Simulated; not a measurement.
Input and command of a calculation (plane waves; scalar-relativistic PAW potentials unless the input names others):

```yaml
crystal:
  lattice:
    - [-5.463533, -5.457126, 0.000212]
    - [-0.00376, 5.460756, 5.490261]
    - [-5.482631, 5.476428, -5.502173]
  atoms:
    - { symbol: Be, position: [0.0023996773, 0.5055446727, 0.993041637] }
    - { symbol: S, position: [0.332609531, 0.1649699353, 0.9191516117] }
    - { symbol: S, position: [0.8434156304, 0.1864224292, 0.9286064693] }
    - { symbol: S, position: [0.6672583573, 0.3319277067, 0.597771854] }
    - { symbol: S, position: [0.1649166326, 0.3319524371, 0.5978251797] }
    - { symbol: S, position: [0.5094215843, 0.5192685093, 0.2378846414] }
    - { symbol: S, position: [0.0088705082, 0.5180466962, 0.2155046079] }
    - { symbol: S, position: [0.313965192, 0.6589364338, 0.918763045] }
    - { symbol: S, position: [0.8452224993, 0.659062971, 0.9188049262] }
    - { symbol: S, position: [0.667151474, 0.8339150669, 0.590931597] }
    - { symbol: S, position: [0.1656012622, 0.8308753748, 0.5781103518] }
    - { symbol: S, position: [0.4935200165, 0.9827106582, 0.2468637019] }
    - { symbol: S, position: [0.9897776333, 0.9827274482, 0.2468661515] }
    - { symbol: Zn, position: [0.4991361316, 0.9975945067, 0.9997638145] }
    - { symbol: Zn, position: [0.998093423, 0.9975982058, 0.9996976486] }
    - { symbol: Zn, position: [0.8331373101, 0.1665396593, 0.680482277] }
    - { symbol: Zn, position: [0.3303918369, 0.1610656957, 0.6705699245] }
    - { symbol: Zn, position: [0.5017562071, 0.5039779246, 0.9918572155] }
    - { symbol: Zn, position: [0.837149657, 0.6677925417, 0.6712895349] }
    - { symbol: Zn, position: [0.330449809, 0.6678940159, 0.6713183527] }
    - { symbol: Zn, position: [0.667054312, 0.8335198564, 0.340544365] }
    - { symbol: Zn, position: [0.1651546248, 0.8297769114, 0.3276212904] }
    - { symbol: Cd, position: [0.672385333, 0.3352508103, 0.3321613919] }
    - { symbol: Cd, position: [0.1624586995, 0.3351676907, 0.3322692918] }
basis:
  ecutwfc: 420
kpoints:
  mp_grid: { grid: [4, 4, 3] }
hamiltonian:
  xc: pbe
scf:
  occupations: { method: gaussian, width: 0.02 }
  mixing: { algorithm: broyden, beta: 1.5, ndim: 1, preconditioner: none }
  max_iter: 50
output:
  forces: true
  eigenvalues: true
  stress: true
```

```bash
dft run input.yaml --threads 4 --pin off --max-ram 9216MiB --backend cpu --events-out ev --progress --plain --runs-dir out
```

Q: What is wrong with this input?

A: The program refuses it, because of mixing far too strong (scf.mixing: not typed → {"algorithm": "broyden", "beta": 1.5, "ndim": 1, "preconditioner": "none"}). Without that key it is accepted.

Abridged log:
```
Error: invalid value for `scf.mixing.beta`: must be finite and in (0, 1]; got 1.5
```